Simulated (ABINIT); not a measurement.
# TiS (P-6m2) in ABINIT: single point with PBE

Aim: the single point of TiS with PBE.

Program: ABINIT 10.8.3 (patched build). These are calculated values, not measurements. Logs are shortened: lines on timing, memory, paths and dates and some standing lists are left out, and cuts for length are marked. The log counts tension as positive stress, the text compression.

### Step 1. The structure

The structure is hexagonal, space group P-6m2 (No. 187). Conventional cell: a = 3.609 Å, b = 3.609 Å, c = 3.522 Å, α = 90.00°, β = 90.00°, γ = 120.00°. Ti (site symmetry -6m2) is surrounded by 6 S at 2.73 Å. Around S (site symmetry -6m2) lie 6 Ti at 2.73 Å.

The cell comes from a database or a generator and needn't be the stable form of this composition.

### Step 2. Single point, PBE

run.abi reads:

```
# Pseudopotentials
pp_dirpath "./"
pseudos "Ti.upf, S.upf"

# Structure
acell 6.8193748628 6.8193748542 6.6553719953
rprim
     1.0000000000     0.0000000000     0.0000000000
    -0.4999999992     0.8660254042     0.0000000000
     0.0000000000     0.0000000000     1.0000000000
ntypat 2
znucl 22 16
natom 2
typat 1 2
xred
     0.0000000000     0.0000000000     0.0000000000
     0.6666666667     0.3333333333     0.5000000000

# Plane-wave basis
ecut 35.0

# k points
kptopt 1
ngkpt 7 7 6
nshiftk 1
shiftk 0.0 0.0 0.0

# Exchange and correlation
ixc 11

# Bands and occupations
nband 13
occopt 3
tsmear 0.00183747

# SCF cycle
nstep 100
tolvrs 1.0e-10

# Output
iomode 3
prtwf 0
prtden 0
prteig 0
prtebands 0
enunit 1
```

Potentials or basis: PseudoDojo NC SR PBE v0.4.1 standard.

Started as:

```
$ mpirun --bind-to none -np 4 abinit run.abi > log 2>&1
```

run.abo:

```text
.Version 10.8.3 of ABINIT
 Symmetries : space group P-6 m 2 (#187); Bravais hP (primitive hexag.)
================================================================================
 Values of the parameters that define the memory need of the present run
     intxc =       0    ionmov =       0      iscf =       7    lmnmax =       6
     lnmax =       6     mgfft =      40  mpssoang =       3    mqgrid =    3001
     natom =       2  nloc_mem =       1    nspden =       1   nspinor =       1
    nsppol =       1      nsym =      12    n1xccc =    2501    ntypat =       2
    occopt =       3   xclevel =       2
       mpw =        2674          nfft =       57600          nkpt =          32
================================================================================
================================================================================

--------------------------------------------------------------------------------
------------- Echo of variables that govern the present computation ------------
--------------------------------------------------------------------------------
 -outvars: echo values of preprocessed input variables --------
            acell      6.8193748628E+00  6.8193748542E+00  6.6553719953E+00 Bohr
              amu      4.78800000E+01  3.20660000E+01
             ecut      3.50000000E+01 Hartree
           enunit           1
              ixc          11
         kptrlatt        7    0    0      0    7    0      0    0    6
          kptrlen      3.99322320E+01
            natom           2
            nband          13
            ngfft          40      40      36
             nkpt          32
            nstep         100
             nsym          12
           ntypat           2
           occopt           3
           prtden           0
        prtebands           0
           prteig           0
            prtwf           0
            rprim      1.0000000000E+00  0.0000000000E+00  0.0000000000E+00
                      -4.9999999920E-01  8.6602540420E-01  0.0000000000E+00
                       0.0000000000E+00  0.0000000000E+00  1.0000000000E+00
          spgroup         187
           tolvrs      1.00000000E-10
           tsmear      1.83747000E-03 Hartree
            typat      1  2
           xangst      0.0000000000E+00  0.0000000000E+00  0.0000000000E+00
                       1.8043288855E+00  1.0417297659E+00  1.7609355938E+00
            xcart      0.0000000000E+00  0.0000000000E+00  0.0000000000E+00
                       3.4096874347E+00  1.9685839548E+00  3.3276859977E+00
             xred      0.0000000000E+00  0.0000000000E+00  0.0000000000E+00
                       6.6666666667E-01  3.3333333333E-01  5.0000000000E-01
            znucl       22.00000   16.00000

================================================================================

 chkinp: Checking input parameters for consistency.

================================================================================
== DATASET  1 ==================================================================

--- !DatasetInfo
iteration_state: {dtset: 1, }
dimensions: {natom: 2, nkpt: 32, mband: 13, nsppol: 1, nspinor: 1, nspden: 1, mpw: 2674, }
cutoff_energies: {ecut:  35.0, pawecutdg:  -1.0, }
electrons: {nelect:   1.80000000E+01, charge:   0.00000000E+00, occopt:   3.00000000E+00, tsmear:   1.83747000E-03, }
meta: {optdriver: 0, ionmov: 0, optcell: 0, iscf: 7, paral_kgb: 0, }
...

 Exchange-correlation functional for the present dataset will be:
  GGA: Perdew-Burke-Ernzerhof functional - ixc=11
  J.P.Perdew, K.Burke, M.Ernzerhof, PRL 77, 3865 (1996)

 Real(R)+Recip(G) space primitive vectors, cartesian coordinates (Bohr,Bohr^-1):
 R(1)=  6.8193749  0.0000000  0.0000000  G(1)=  0.1466410  0.0846632  0.0000000
 R(2)= -3.4096874  5.9057519  0.0000000  G(2)=  0.0000000  0.1693265  0.0000000
 R(3)=  0.0000000  0.0000000  6.6553720  G(3)=  0.0000000  0.0000000  0.1502546
 Unit cell volume ucvol=  2.6803536E+02 bohr^3
 Angles (23,13,12)=  9.00000000E+01  9.00000000E+01  1.20000000E+02 degrees

 getcut: wavevector=  0.0000  0.0000  0.0000  ngfft=  40  40  36
         ecut(hartree)=     35.000   => boxcut(ratio)=   2.03110

--- Pseudopotential description ------------------------------------------------
- pspini: atom type   1  psp file is ./Ti.upf
12 -101130 2 -1 1586                          pspcod,pspxc,lmax,lloc,mmax
     nproj     2     2     2

- pspini: atom type   2  psp file is ./S.upf
12 -101130 2 -1 1146                          pspcod,pspxc,lmax,lloc,mmax
     nproj     2     2     2

   4.26593895E+02                                ecore*ucvol(ha*bohr**3)
--------------------------------------------------------------------------------

================================================================================

--- !BeginCycle
iteration_state: {dtset: 1, }
solver: {iscf: 7, nstep: 100, nline: 4, wfoptalg: 0, }
tolerances: {tolvrs: 1.00E-10, }
...

     iter   Etot(hartree)      deltaE(h)  residm     vres2
 ETOT  1  -70.323103997455    -7.032E+01 1.498E-01 3.662E+02
 ETOT  2  -69.875154915762     4.479E-01 2.205E-01 2.818E+03
 ETOT  3  -70.467885701167    -5.927E-01 3.102E-02 3.038E+00
 ETOT  4  -70.469420212327    -1.535E-03 1.770E-02 1.607E-01
 ETOT  5  -70.469495234264    -7.502E-05 6.826E-03 1.507E-02
 ETOT  6  -70.469500611052    -5.377E-06 2.259E-03 8.261E-03
 ETOT  7  -70.469502079854    -1.469E-06 7.122E-04 2.287E-03
 ETOT  8  -70.469502597667    -5.178E-07 1.644E-03 4.920E-05
 ETOT  9  -70.469502619155    -2.149E-08 3.155E-04 9.006E-06
 ETOT 10  -70.469502623388    -4.233E-09 9.883E-04 6.593E-08
 ETOT 11  -70.469502623837    -4.484E-10 1.373E-04 4.157E-09
 ETOT 12  -70.469502623910    -7.302E-11 5.196E-04 7.102E-11

 At SCF step   12       vres2   =  7.10E-11 < tolvrs=  1.00E-10 =>converged.

 Cartesian components of stress tensor (hartree/bohr^3)
  sigma(1 1)=  6.99516266E-04  sigma(3 2)=  0.00000000E+00
  sigma(2 2)=  6.99516276E-04  sigma(3 1)=  0.00000000E+00
  sigma(3 3)=  8.40710531E-04  sigma(2 1)= -1.09640546E-11

--- !ResultsGS
iteration_state: {dtset: 1, }
comment   : Summary of ground state results
lattice_vectors:
- [  6.8193749,   0.0000000,   0.0000000, ]
- [ -3.4096874,   5.9057519,   0.0000000, ]
- [  0.0000000,   0.0000000,   6.6553720, ]
lattice_lengths: [   6.81937,    6.81937,    6.65537, ]
lattice_angles: [ 90.000,  90.000, 120.000, ] # degrees, (23, 13, 12)
lattice_volume:   2.6803536E+02
convergence: {deltae: -7.302E-11, res2:  7.102E-11, residm:  5.196E-04, diffor: null, }
etotal    :  -7.04695026E+01
entropy   :   0.00000000E+00
fermie    :   2.60788042E-01
cartesian_stress_tensor: # hartree/bohr^3
- [  6.99516266E-04,  -1.09640546E-11,   0.00000000E+00, ]
- [ -1.09640546E-11,   6.99516276E-04,   0.00000000E+00, ]
- [  0.00000000E+00,   0.00000000E+00,   8.40710531E-04, ]
pressure_GPa:  -2.1965E+01
xred      :
- [  0.0000E+00,   0.0000E+00,   0.0000E+00, Ti]
- [  6.6667E-01,   3.3333E-01,   5.0000E-01,  S]
cartesian_forces: # hartree/bohr
- [  4.42234473E-27,  -2.55324193E-27,  -0.00000000E+00, ]
- [ -4.42234473E-27,   2.55324193E-27,  -0.00000000E+00, ]
force_length_stats: {min:   5.10648385E-27, max:   5.10648385E-27, mean:   5.10648385E-27, }
...

 Integrated electronic density in atomic spheres:
 ------------------------------------------------
 Atom  Sphere_radius  Integrated_density
    1        2.00000          9.40457060
    2        2.00000          3.84457173
================================================================================

 ----iterations are completed or convergence reached----

 Mean square residual over all n,k,spin=   22.498E-07; max=  51.962E-05
 reduced coordinates (array xred) for    2 atoms
       0.000000000000      0.000000000000      0.000000000000
       0.666666666667      0.333333333333      0.500000000000
 rms dE/dt=  3.0260E-26; max dE/dt=  5.1699E-26; dE/dt below (all hartree)
    1      -0.000000000000      0.000000000000      0.000000000000
    2       0.000000000000     -0.000000000000      0.000000000000

 cartesian coordinates (angstrom) at end:
    1      0.00000000000000     0.00000000000000     0.00000000000000
    2      1.80432888549599     1.04172976594036     1.76093559380275

 cartesian forces (hartree/bohr) at end:
    1      0.00000000000000    -0.00000000000000    -0.00000000000000
    2     -0.00000000000000     0.00000000000000    -0.00000000000000
 frms,max,avg= 2.9482298E-27 4.4223447E-27   0.000E+00  0.000E+00  0.000E+00 h/b

 cartesian forces (eV/Angstrom) at end:
    1      0.00000000000000    -0.00000000000000    -0.00000000000000
    2     -0.00000000000000     0.00000000000000    -0.00000000000000
 frms,max,avg= 1.5160407E-25 2.2740611E-25   0.000E+00  0.000E+00  0.000E+00 e/A
 length scales=  6.819374862800  6.819374854200  6.655371995300 bohr
              =  3.608657767550  3.608657762999  3.521871187606 angstroms
 Fermi (or HOMO) energy (eV) =   7.09640   Average Vxc (eV)= -10.42308
 Eigenvalues (   eV  ) for nkpt=  32  k points:
 kpt#   1, nband= 13, wtk=  0.00340, kpt=  0.0000  0.0000  0.0000 (reduced coord)
 -50.80235  -27.09426  -26.95469  -26.95469   -7.21556    4.26983    4.26983    4.41730
   5.65855    7.86354    7.87323    8.62196    8.70893
 prteigrs : prtvol=0 or 1, do not print more k-points.

--- !EnergyTerms
iteration_state     : {dtset: 1, }
comment             : Components of total free energy in Hartree
kinetic             :  2.72049141729141E+01
hartree             :  1.60440856616555E+01
xc                  : -1.18270876786389E+01
Ewald energy        : -4.78383407665703E+01
psp_core            :  1.59155825941558E+00
local_psp           : -5.76172242600522E+01
non_local_psp       :  1.97281880198979E+00
internal            : -7.04692758092865E+01
'-kT*entropy'       : -2.26814623090128E-04
total_energy        : -7.04695026239096E+01
total_energy_eV     : -1.91757285446137E+03
band_energy         : -9.03444698399603E+00
...

 Cartesian components of stress tensor (hartree/bohr^3)
  sigma(1 1)=  6.99516266E-04  sigma(3 2)=  0.00000000E+00
  sigma(2 2)=  6.99516276E-04  sigma(3 1)=  0.00000000E+00
  sigma(3 3)=  8.40710531E-04  sigma(2 1)= -1.09640546E-11

-Cartesian components of stress tensor (GPa)         [Pressure= -2.1965E+01 GPa]
- sigma(1 1)=  2.05804791E+01  sigma(3 2)=  0.00000000E+00
- sigma(2 2)=  2.05804794E+01  sigma(3 1)=  0.00000000E+00
- sigma(3 3)=  2.47345578E+01  sigma(2 1)= -3.22573624E-07

== END DATASET(S) ==============================================================
================================================================================

 -outvars: echo values of variables after computation  --------
            acell      6.8193748628E+00  6.8193748542E+00  6.6553719953E+00 Bohr
           etotal     -7.0469502624E+01
            fcart      4.4223447319E-27 -2.5532419307E-27 -0.0000000000E+00
                      -4.4223447319E-27  2.5532419307E-27 -0.0000000000E+00
            rprim      1.0000000000E+00  0.0000000000E+00  0.0000000000E+00
                      -4.9999999920E-01  8.6602540420E-01  0.0000000000E+00
                       0.0000000000E+00  0.0000000000E+00  1.0000000000E+00
           strten      6.9951626572E-04  6.9951627609E-04  8.4071053121E-04
                       0.0000000000E+00  0.0000000000E+00 -1.0964054628E-11
           xangst      0.0000000000E+00  0.0000000000E+00  0.0000000000E+00
                       1.8043288855E+00  1.0417297659E+00  1.7609355938E+00
             xred      0.0000000000E+00  0.0000000000E+00  0.0000000000E+00
                       6.6666666667E-01  3.3333333333E-01  5.0000000000E-01
 Calculation completed.
```

Run time: 12 s. Hardware: 4 MPI ranks of Arm Neoverse V1, shared host; peak memory 0.28 GiB.

What came out:

| Quantity | Value |
| --- | --- |
| Free energy | -1917.5729 eV |
| Band gap on the k mesh | none (metal or under the smearing width) |
| Valence electrons inside the program's atomic spheres | Ti 9.40; S 3.84 |

Caveat: the cutoff is too short for stress, so the log's stress isn't used.
